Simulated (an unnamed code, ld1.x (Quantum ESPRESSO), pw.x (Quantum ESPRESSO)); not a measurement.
# Equation-of-state test of one TM potential (lithium (Li))

ld1.x (Quantum ESPRESSO) 7.5 input, shortened:

```
&input
   title='Li', zed=3., rel=1, dft='PBE', iswitch=3,
   config='[He] 2s0.75 2p0.25'
 /
 &inputp
   pseudotype=2, tm=.true., lloc=0,
   nlcc=.false.
 /
2
2P  2  1   0.25   0.00  4.20  4.20  0.0
2S  1  0   0.75   0.00  2.40  2.40  0.0
 &test
   configts(1)='2s0.75 2p0.25'
 /
```

Crystal test: fcc Li in pw.x 7.5, no spin, 13³ k-points, Fermi–Dirac smearing 0.01 Ry, cutoffs 35/140 Ry. The lattice is a test structure that the element need not adopt, and mesh and smearing are coarse.

pw.x input:

```
&control
  calculation='scf', prefix='x', pseudo_dir='./', outdir='./tmp', tstress=.true., disk_io='none'
/
&system
  ibrav=0, nat=1, ntyp=1, ecutwfc=35, ecutrho=140, nbnd=7,
  occupations='smearing', smearing='fd', degauss=0.01
/
&electrons
  conv_thr=1e-09, mixing_beta=0.4, electron_maxstep=70
/
ATOMIC_SPECIES
Li 1.0 Li.UPF
CELL_PARAMETERS angstrom
  0.00000000 2.16685863 2.16685863
  2.16685863 0.00000000 2.16685863
  2.16685863 2.16685863 0.00000000
ATOMIC_POSITIONS crystal
Li 0.0000 0.0000 0.0000
K_POINTS automatic
13 13 13 0 0 0
```

```bash
pw.x < Li.scf.in > Li.scf.out
```

Task: How does the run end?

Result: It converges; the pressure is -0.76 GPa against -0.05 GPa from all-electron LAPW. The largest radius (4.20 bohr) exceeds half the bond length (2.90 bohr), so the spheres overlap, which is one possible source of error among others. This is a poor potential for the solid. The log shows:

```
Message from routine setup:
     using ibrav=0 with symmetry is DISCOURAGED, use correct ibrav instead
     lattice parameter (alat)  =       5.7909  a.u.
     unit-cell volume          =     137.3151 (a.u.)^3
     number of electrons       =         1.00
     number of Kohn-Sham states=            7
     kinetic-energy cutoff     =      35.0000  Ry
     charge density cutoff     =     140.0000  Ry
     scf convergence threshold =      1.0E-09
     Exchange-correlation= PBE
     number of k points=    84  Fermi-Dirac smearing, width (Ry)=  0.0100
     iteration #  1     ecut=    35.00 Ry     beta= 0.40
     total energy              =      -0.52295720 Ry
     estimated scf accuracy    <       0.00031450 Ry
     iteration #  2     ecut=    35.00 Ry     beta= 0.40
     total energy              =      -0.52331901 Ry
     estimated scf accuracy    <       0.00011816 Ry
     iteration #  3     ecut=    35.00 Ry     beta= 0.40
     total energy              =      -0.52335104 Ry
     estimated scf accuracy    <       0.00000016 Ry
     iteration #  4     ecut=    35.00 Ry     beta= 0.40
     total energy              =      -0.52335316 Ry
     estimated scf accuracy    <       0.00000038 Ry
     iteration #  5     ecut=    35.00 Ry     beta= 0.40
     the Fermi energy is     0.4351 ev
!    total energy              =      -0.52335343 Ry
     estimated scf accuracy    <          3.5E-10 Ry
     smearing contrib. (-TS)   =      -0.00230574 Ry
     The total energy is F=E-TS. E is the sum of the following terms:
     one-electron contribution =       0.39811754 Ry
     hartree contribution      =       0.00120166 Ry
     xc contribution           =      -0.36052308 Ry
     ewald contribution        =      -0.55984381 Ry
     convergence has been achieved in   5 iterations
          total   stress  (Ry/bohr**3)                   (kbar)     P=       -7.59
     Message from routine punch:
     Nothing written, as per user request (disk_io='none')
```

One of the runs behind this needed 0.58 s on one thread of Arm Neoverse V1. The host was shared with other jobs.
